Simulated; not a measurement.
input.yaml

```yaml
crystal:
  lattice:
    - [-3.4352588283, 3.4353392221, 1.4118056525]
    - [3.4353392221, -3.4352588283, 1.4118056525]
    - [1.7948482994, 1.7948482994, -1.4116584112]
  atoms:
    - { symbol: Ta, position: [0.9999327545, 6.72455e-05, 0.0] }
    - { symbol: Ta, position: [0.7500672455, 0.2499327545, 0.5] }
hamiltonian:
  xc: revpbe
  pseudopotentials:
    kind: paw
    paw:
      Ta: "pseudopotentials/Ta.paw"
basis:
  ecutwfc: 420
  fft_grid_basis: typed
kpoints:
  mp_grid: { grid: [14, 14, 14], shift: [0, 0, 0] }
magnetization:
  spin_polarized: false
scf:
  occupations: { method: fermi_dirac, width: 0.1 }
  lower_state_search: "off"
output:
  stress: true
```

and its output:

```
Engine: dft, aarch64-unknown-linux-gnu
Pseudopotentials: kind: paw
Pseudopotential: Ta, paw, valence charge 13, recommended cutoff 420 eV (normal) 
Functional definition: revPBE
  parameter kappa = 1.245
  parameter beta = 0.06672455060314922
  exchange = pbe_x(kappa = kappa, mu = beta*pi^2/3)
  correlation = pbe_c(beta = beta)
Crystal: 2 atoms, lattice volume = 34.821 Å³
Basis set: ecut = 420 eV, 673 PW (Γ)
Bands: 17, of which v1, the nominal top of the filled ones, is band 13 counted from 1 (12 counted from 0)
Symmetry: 4 space group operations
Space group: C2/c (ITA 15), of the structure as read, at distance tolerance 3.3e-5 Å
k-points: 744 of 2744
Non-local potential: Ta, projectors of the file, l = 0: 3, l = 1: 2, l = 2: 2, l = 3: 1
PAW form: soft (Blöchl's): semilocal exchange-correlation on the pseudo side does not see the compensation charge
PAW frozen core: Ta, regenerated for the run's functional, and the local potential with it (the file was generated under x = pbe(κ = 0.804, μ = 0.2195149727645171), c = pbe(β = 0.06672455060314922))
PAW one-centre angular grid: Ta, 590 points (default); XC on 64 Gauss nodes
Initial density: superposition of atomic densities (neutral atoms: chi_scale 0, normalization atom), corrected by the library's trained network
Initial wavefunctions: pseudopotential atomic-orbital guess
Functional: x = revpbe(κ = 1.245, μ = 0.2195149727645171), c = pbe(β = 0.06672455060314922)
SCF iter   1: F=—  HF=-19882.000264 eV  |F-HF|=—  |Δ(HF+E_count)|=         —  Δρ=6.00e-3  dr2=6.08e-3  ethr=1.77e-3  ⟨swp⟩=5.1  Hψ=55706  notcnv=0
SCF iter   2: F=—  HF=-19882.000234 eV  |F-HF|=—  |Δ(HF+E_count)|=   2.95e-5  Δρ=3.63e-3  dr2=2.54e-3  ethr=2.34e-5  ⟨swp⟩=1.6  Hψ=20551  notcnv=0
SCF iter   3: F=—  HF=-19882.000121 eV  |F-HF|=—  |Δ(HF+E_count)|=   1.14e-4  Δρ=4.64e-4  dr2=3.60e-5  ethr=9.76e-6  ⟨swp⟩=2.0  Hψ=16094  notcnv=0
SCF iter   4: F=—  HF=-19882.000107 eV  |F-HF|=—  |Δ(HF+E_count)|=   1.39e-5  Δρ=1.22e-4  dr2=1.50e-6  ethr=1.38e-7  ⟨swp⟩=2.0  Hψ=22258  notcnv=0
iter 5 did not close the SCF: its close was put off for the readings that it lacked (scf_convergence_deferred on its scf_iter line)
SCF iter   5: F=-19882.000107 eV  HF=-19882.000107 eV  |F-HF|=2.05e-8  |Δ(HF+E_count)|=   3.59e-7  Δρ=1.56e-5  dr2=5.79e-8  ethr=5.75e-9  ⟨swp⟩=2.0  Hψ=22665  notcnv=0
SCF iter   6: F=—  HF=-19882.000107 eV  |F-HF|=—  |Δ(HF+E_count)|=   5.58e-8  Δρ=1.08e-5  dr2=1.98e-7  ethr=2.23e-10  ⟨swp⟩=2.0  Hψ=21385  notcnv=0
SCF iter   7: F=-19882.000107 eV  HF=-19882.000107 eV  |F-HF|=6.33e-10  |Δ(HF+E_count)|=   4.68e-8  Δρ=1.60e-6  dr2=8.73e-10  ethr=2.23e-10  ⟨swp⟩=2.7  Hψ=47092  notcnv=0
SCF 1 converged in 7 iterations: F = -19882.000107 eV  dr2 = 8.73e-10
SCF converged after 7 iterations
Free energy (F): -19882.000107 eV
Harris-Foulkes:  -19882.000107 eV  (|F-HF|=6.33e-10)
Internal energy: -19881.932756 eV  (E = F + TS)
E sigma→0 (E₀):  -19881.966431 eV
Entropy (-TS):   -0.067351 eV (-33.676 meV/atom)
Fermi energy:    19.686009 eV
--- Per-component energies (eV) ---
  E_band       = -185.295455
  E_kinetic    = 736.083772
  E_local      = -1062.014071  (includes V_loc(G=0)·N_el)
  E_nonlocal   = 29.530637
  E_hartree    = 373.157157
  E_xc         = -438.705627
  E_vxc        = -409.729882  (∫ρ·V_xc dr)
  E_paw        = -16811.323857  (= ΣΔE_a)
  E_vpaw       = -225.480155  (= ΣTr[D̂ρ^β])
  E_aug_tail   = 0.000277  (compensation charges beyond the density's cutoff)
  E_ewald      = -2708.622502
  E_core_change = -0.038542  (= ΣΔE_core)
  E_smearing   = -0.067351  (= −TS)
  E_closure    = 0.000000  (closes the sum)
  Σ components = -19882.000107   (vs F -19882.000107, Δ=0.00e0)
--- Stress (GPa, compression-positive) ---
       18.300201       0.550583      -0.012642
        0.550583      18.300201      -0.012642
       -0.012642      -0.012642      16.521651
  P = ⅓ Tr σ = 17.7074 GPa (177.074 kbar)
```

The revPBE equation of state behind this (2 atoms in its input) took 14 s of wall time on 2 threads of Arm Neoverse V1. The host was shared, and the program was a development build.
